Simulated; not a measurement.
input.yaml

```yaml
crystal:
  lattice:
    - [-1.7417720824, 1.7417720824, 1.7417720824]
    - [1.7417720824, -1.7417720824, 1.7417720824]
    - [1.7417720824, 1.7417720824, -1.7417720824]
  atoms:
    - { symbol: Li, position: [0.0, 0.0, 0.0] }
hamiltonian:
  xc: revpbe0
  pseudopotentials:
    kind: paw
    paw:
      Li: "pseudopotentials/Li.paw"
basis:
  ecutwfc: 420
  fft_grid_basis: typed
kpoints:
  mp_grid: { grid: [7, 7, 7], shift: [0, 0, 0] }
magnetization:
  spin_polarized: false
scf:
  occupations: { method: fermi_dirac, width: 0.1 }
```

Terminal output

```
Engine: dft, x86_64-unknown-linux-gnu
Pseudopotentials: kind: paw
Pseudopotential: Li, paw, valence charge 3, recommended cutoff 420 eV (normal) 
Functional definition: revPBE0
  parameter a = 0.25
  parameter kappa = 1.245
  parameter beta = 0.06672455060314922
  exchange = (1 - a)*pbe_x(kappa = kappa, mu = beta*pi^2/3) + a*exact_x
  correlation = pbe_c(beta = beta)
Crystal: 1 atoms, lattice volume = 21.137 Å³
Basis set: ecut = 420 eV, 381 PW (Γ)
Bands: 6, of which v1, the nominal top of the filled ones, is band 2 counted from 1 (1 counted from 0)
Symmetry: 48 space group operations
Space group: Im-3m (ITA 229), of the structure as read, at distance tolerance 2.8e-5 Å
k-points: 20 of 343
Non-local potential: Li, projectors of the file, l = 0: 3, l = 1: 2, l = 2: 1
PAW form: soft (Blöchl's): semilocal exchange-correlation on the pseudo side does not see the compensation charge
PAW one-centre angular grid: Li, 110 points (default); XC on 64 Gauss nodes
Initial density: superposition of atomic densities (neutral atoms: chi_scale 0, normalization atom), corrected by the library's trained network
Initial wavefunctions: pseudopotential atomic-orbital guess
Functional: x = revpbe(κ = 1.245, μ = 0.2195149727645171), c = pbe(β = 0.06672455060314922), warm-up for x = 0.75 revpbe(κ = 1.245, μ = 0.2195149727645171) + 0.25 exact, c = pbe(β = 0.06672455060314922)
SCF iter   1: F=—  HF=-205.269578 eV  |F-HF|=—  |Δ(HF+E_count)|=         —  Δρ=1.16e-3  dr2=8.32e-5  ethr=1.77e-3  ⟨swp⟩=6.0  Hψ=566  notcnv=0
SCF iter   2: F=—  HF=-205.269377 eV  |F-HF|=—  |Δ(HF+E_count)|=   2.01e-4  Δρ=4.79e-4  dr2=1.53e-5  ethr=2.77e-6  ⟨swp⟩=3.0  Hψ=182  notcnv=0
iter 3 solved again at ethr=5.46e-9 eV; its pass at ethr=5.11e-7 eV (dr2=1.64e-7 eV) is discarded
SCF iter   3: F=—  HF=-205.269344 eV  |F-HF|=—  |Δ(HF+E_count)|=   3.26e-5  Δρ=2.86e-5  dr2=1.64e-7  ethr=5.46e-9  ⟨swp⟩=2.0  Hψ=347  notcnv=0
SCF iter   4: F=-205.269344 eV  HF=-205.269344 eV  |F-HF|=6.14e-11  |Δ(HF+E_count)|=   1.12e-7  Δρ=7.48e-7  dr2=1.19e-10  ethr=5.45e-9  ⟨swp⟩=2.0  Hψ=155  notcnv=0
SCF 1 converged in 4 iterations: F = -205.269344 eV  dr2 = 1.19e-10
Initial density: handed on by an earlier stage of this run
Initial wavefunctions: those handed on with the density
Functional: x = 0.75 revpbe(κ = 1.245, μ = 0.2195149727645171) + 0.25 exact, c = pbe(β = 0.06672455060314922)
Frozen-core exchange: fock
iter 1 solved again at ethr=2.40e-6 eV; its pass at ethr=1.00e-1 eV (dr2=7.19e-5 eV) is discarded
SCF iter   1: F=—  HF=-205.195410 eV  |F-HF|=—  |Δ(HF+E_count)|=         —  Δρ=1.13e-3  dr2=1.76e-4  ethr=2.40e-6  ⟨swp⟩=4.7  Hψ=648  notcnv=0
SCF iter   2: F=—  HF=-205.195318 eV  |F-HF|=—  |Δ(HF+E_count)|=   9.28e-5  Δρ=5.01e-4  dr2=1.17e-4  ethr=2.38e-6  ⟨swp⟩=2.9  Hψ=170  notcnv=0
SCF iter   3: F=—  HF=-205.195302 eV  |F-HF|=—  |Δ(HF+E_count)|=   1.52e-5  Δρ=3.07e-5  dr2=1.03e-4  ethr=4.66e-7  ⟨swp⟩=3.1  Hψ=174  notcnv=0
SCF iter   4: F=—  HF=-205.196263 eV  |F-HF|=—  |Δ(HF+E_count)|=   9.61e-4  Δρ=9.06e-5  dr2=1.21e-6  ethr=2.12e-9  ⟨swp⟩=4.0  Hψ=375  notcnv=0
SCF iter   5: F=-205.196262 eV  HF=-205.196262 eV  |F-HF|=7.92e-11  |Δ(HF+E_count)|=   1.32e-6  Δρ=1.61e-6  dr2=7.31e-7  ethr=2.12e-9  ⟨swp⟩=4.0  Hψ=204  notcnv=0
SCF 2 stopped early in 5 iterations: F = -205.196262 eV  dr2 = 7.31e-7
hybrid outer 1: dexx = +1.036e-3 eV, tail = 2.31e-6 eV
Frozen-core exchange: fock
SCF iter   1: F=—  HF=-205.196254 eV  |F-HF|=—  |Δ(HF+E_count)|=         —  Δρ=1.76e-5  dr2=6.80e-7  ethr=3.86e-7  ⟨swp⟩=2.3  Hψ=246  notcnv=0
iter 2 solved again at ethr=2.73e-11 eV; its pass at ethr=5.88e-10 eV (dr2=8.19e-10 eV) is discarded
SCF iter   2: F=—  HF=-205.196254 eV  |F-HF|=—  |Δ(HF+E_count)|=   3.16e-8  Δρ=3.87e-6  dr2=6.66e-7  ethr=2.73e-11  ⟨swp⟩=2.9  Hψ=426  notcnv=0  defer=8
SCF iter   3: F=-205.196274 eV  HF=-205.196274 eV  |F-HF|=3.16e-8  |Δ(HF+E_count)|=   2.02e-5  Δρ=1.11e-5  dr2=1.08e-8  ethr=2.73e-11  ⟨swp⟩=4.1  Hψ=252  notcnv=0
SCF 3 converged in 3 iterations: F = -205.196274 eV  dr2 = 1.08e-8
hybrid outer 2: dexx = +7.143e-8 eV, tail = 8.60e-8 eV, Δε = 4.17e-3 eV (about 8.89e-4 eV left of the loop's levels)
hybrid SCF converged: 2 outer / 8 inner (+4 warm-up), last move |dexx| = 7.14e-8 eV, tail = 8.60e-8 eV
Stability not checked: this state was not tested for a lower state beside it, because the functional holds exact exchange (a hybrid, or Hartree-Fock), whose exchange loop this test does not read (fock_operator; see scf.lower_state_search)
Free energy (F): -205.196274 eV
Frozen-core exchange: fock
Harris-Foulkes:  -205.196274 eV  (|F-HF|=3.16e-8)
Internal energy: -205.187564 eV  (E = F + TS)
E sigma→0 (E₀):  -205.191919 eV
Entropy (-TS):   -0.008710 eV (-8.710 meV/atom)
Fermi energy:    0.901837 eV
--- Per-component energies (eV) ---
  E_band       = -100.672799
  E_kinetic    = 21.102163
  E_local      = -133.597448  (includes V_loc(G=0)·N_el)
  E_nonlocal   = -33.298738
  E_hartree    = 39.753471
  E_xc         = -7.846370
  E_vxc        = -10.022931  (∫ρ·V_xc dr)
  E_exx        = -12.251867  (= α·E_x^exact, valence–valence)
  E_paw        = -11.354364  (= ΣΔE_a)
  E_vpaw       = 0.140142  (= ΣTr[D̂ρ^β])
  E_aug_tail   = 0.000013  (compensation charges beyond the density's cutoff)
  E_ewald      = -67.694426
  E_smearing   = -0.008710  (= −TS)
  E_closure    = 0.000000  (closes the sum)
  Σ components = -205.196274   (vs F -205.196274, Δ=0.00e0)
--- Band table (eV; the first three rows and the last of 20) ---
  k-point 0: bands = ["-49.8384", "-3.8289", "16.5734", "16.5734"]
  k-point 1: bands = ["-49.8350", "-3.3385", "13.9182", "15.0881"]
  k-point 2: bands = ["-49.8276", "-1.8989", "9.3287", "13.3291"]
  k-point 19: bands = ["-49.8119", "5.3464", "7.5947", "7.5947"]
  guard bands above this table: 2 of the run's 6 bands. The solve was not asked for them (output.publish_guard_bands: true or output.eigenvalues: true publishes all)
```

Timing: the run behind this took 1.7 s on 4 threads (processor not recorded). The program was a development build.
